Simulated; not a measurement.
# Notes on ThSb

```
Th Sb
1.0
     0.00000    3.12818    3.12818
     3.12818    0.00000    3.12818
     3.12818    3.12818    0.00000
Th Sb
1 1
Cartesian
  0.0000 0.0000 0.0000
  3.1282 3.1282 3.1282
```

Method: PBE, spin-orbit coupling; PAW, plane waves to 420 eV, 9×9×9 Γ-centred mesh, fermi-dirac occupations (width 0.0625 eV), atoms fixed.

The state carries no moments; the state need not be the lowest.

- At the Fermi level: It is a metal, with about 1.3 states/eV a cell as the mean within 0.25 eV of the Fermi level, mostly Th d (54 %) and Th f (31 %).
- Formation energy: -0.88 eV an atom against the elements' usual phases (free molecules for gases, crystals otherwise, with no correction for O₂ or N₂), so it is bound against them; other compounds may still compete. Relaxing would lower it.
- Charges: Bader charges in e: Th +1.55, Sb -1.55. In the mean Th gives up most and Sb takes most.
- Stress: The pressure is 4.7 GPa (compression positive), so with the atoms held at these fractions the cell would first expand.

Origin: a known structure type with other elements, at an estimated volume, so it need not be a known compound. Caveats: started without moments under time reversal, so no moment could form.

The run behind this (2 atoms in its input) took 13 s on 2 threads (processor not recorded). Launch command: `dft run input.yaml --threads 2 --pin off --max-ram 5120MiB --backend cpu --events-out ev --progress --plain --runs-dir out`. The program was a development build.
